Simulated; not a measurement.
Computed with DFT PBE, scalar-relativistic, plane waves, PAW. All cells share a 420 eV cutoff and Γ-centred k meshes spaced about 0.3 Å⁻¹ or finer (0.25 for metals, 2π included). No spin polarisation.

Temperature and zero-point effects are left out.

Compare these two cells of Al5Cu3, each relaxed at this level.

A.

```yaml
crystal:
  lattice:
    - [2.06032, 1.18953, 8.36734]
    - [-2.06032, 1.18953, 8.36734]
    - [0.00000, -2.37906, 8.36734]
  atoms:
    - { symbol: Al, position: [0.80047, 0.80047, 0.80047] }
    - { symbol: Al, position: [0.19953, 0.19953, 0.19953] }
    - { symbol: Al, position: [0.00000, 0.00000, 0.00000] }
    - { symbol: Al, position: [0.40395, 0.40395, 0.40395] }
    - { symbol: Al, position: [0.59605, 0.59605, 0.59605] }
    - { symbol: Cu, position: [0.50000, 0.50000, 0.50000] }
    - { symbol: Cu, position: [0.30157, 0.30157, 0.30157] }
    - { symbol: Cu, position: [0.69843, 0.69843, 0.69843] }
```

B.

```yaml
crystal:
  lattice:
    - [2.81420, 0.00000, 0.00000]
    - [0.00000, 2.81420, 0.00000]
    - [0.00000, 0.00000, 14.41609]
  atoms:
    - { symbol: Al, position: [0.00000, 0.00000, 0.85457] }
    - { symbol: Al, position: [0.00000, 0.00000, 0.14543] }
    - { symbol: Al, position: [0.00000, 0.00000, 0.38155] }
    - { symbol: Al, position: [0.00000, 0.00000, 0.61845] }
    - { symbol: Al, position: [0.50000, 0.50000, 0.00000] }
    - { symbol: Cu, position: [0.50000, 0.50000, 0.26388] }
    - { symbol: Cu, position: [0.50000, 0.50000, 0.50000] }
    - { symbol: Cu, position: [0.50000, 0.50000, 0.73613] }
```

Question: Which would you expect to be lower, and how large is the difference?

Answer: A is lower, by 69 meV/atom. A has space group R-3m (No. 166), 15.4 Å³/atom and no gap on its mesh; B has Al and Cu ordered on fcc sites, space group P4/mmm (No. 123), 14.3 Å³/atom and no gap. Counting all near atoms (those within 1.25 times the shortest distance at each site; a plus sign parts nearer from farther groups; a slash parts the counts of unlike sites), A has Al 4+6/5+6/6+6, Cu 8/8+3 and B has Al 12, Cu 12. The lower one is the more open, so pressure narrows the difference. In A, Al on a site of symmetry 3m is surrounded by 4 Cu at 2.52–2.56 Å and 6 Al at 2.86–2.90 Å; Al on a site of symmetry -3m is surrounded by 6 Cu at 2.51 Å and 6 Al at 2.97 Å; Cu on a site of symmetry -3m is surrounded by 8 Al at 2.41–2.52 Å; 2 more sites not described. In B, around Al on a site of symmetry 4mm lie 4 Cu at 2.62 Å and 8 Al at 2.81–2.89 Å; Al on a second site of symmetry 4mm has 8 Cu at 2.61–2.62 Å and 4 Al at 2.81 Å; Cu on a site of symmetry 4mm is surrounded by 8 Al at 2.61–2.62 Å and 4 Cu at 2.81 Å; 2 more sites not described. Both come from trial cells of a structure search.

With atoms moved at random, A and B came back.

Cost: of two of the runs behind this (PBE cell relaxation; inputs of 8 atoms), the shorter needed 2 min of wall time and the longer 4.4 min, on one thread of Arm Neoverse V2. Launch command: `dft run input.yaml --threads 1 --pin off --max-ram 2560MiB --backend cpu --events-out ev --progress --plain --runs-dir out`. The hosts were shared, and the program was a development build.
